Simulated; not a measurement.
Two free-standing sheets computed with a plane-wave code: SiS2 (2H monolayer, relaxed with r2SCAN, a = 3.230 Å); ZnF2 (1T monolayer, relaxed with r2SCAN, a = 3.117 Å). These are one-electron levels of isolated sheets against the vacuum level; interface dipoles and quasiparticle corrections are left out. Computed values alone, no measurements; non-magnetic cells, some hypothetical.

| level | SiS2 valence top (eV) | SiS2 conduction bottom (eV) | ZnF2 valence top (eV) | ZnF2 conduction bottom (eV) |
| --- | --- | --- | --- | --- |
| r2SCAN | -5.81 | -5.35 | -9.32 | -3.91 |
| HSE06 | -6.07 | -5.16 | -10.71 | -3.54 |
| PBE0 | -6.43 | -4.81 | -11.12 | -3.19 |

Q: Work out the band offsets of the pair with HSE06.

A: Valence offset: -6.07 − (-10.71) = 4.64 eV, with SiS2 on top. Conduction offset: |-5.16 − (-3.54)| = 1.62 eV, with SiS2 lower.

Q: Which type of alignment is that, and where do carriers collect?

A: Type I: both edges of SiS2 lie inside the gap of ZnF2, so electrons and holes collect in SiS2. All levels in the table give this type.

Q: What is the lattice mismatch?

A: (3.117 − 3.230)/3.230 = -3.5 %, so a stack forms a moiré pattern or strains both layers.

Q: Do the edges of ZnF2 straddle the water redox levels at pH 0, −4.44 and −5.67 eV?

A: The conduction bottom, -3.54 eV, lies 0.90 eV above H⁺/H₂, and the valence top, -10.71 eV, 5.04 eV below O₂/H₂O: yes, before overpotentials and solvation.

The meshes of the hybrids are coarse, so their gaps aren't converged to the digits shown.

Run times: 12 timed runs behind this (inputs of 3 atoms) took 3.4 to 35 s of wall time each (median 12 s), on 2 threads of AMD EPYC 7R13 (Zen 3), plus one NVIDIA H100 GPU for 8 of the runs. Among them: PBE band structure (2 runs), 3.4 to 5.1 s each on 2 threads; PBE0 single point (2 runs), 19 to 35 s each on one NVIDIA H100 GPU, with 2 threads. Each time covers all that its run computed. The hosts were shared with other jobs. The program was a development build.
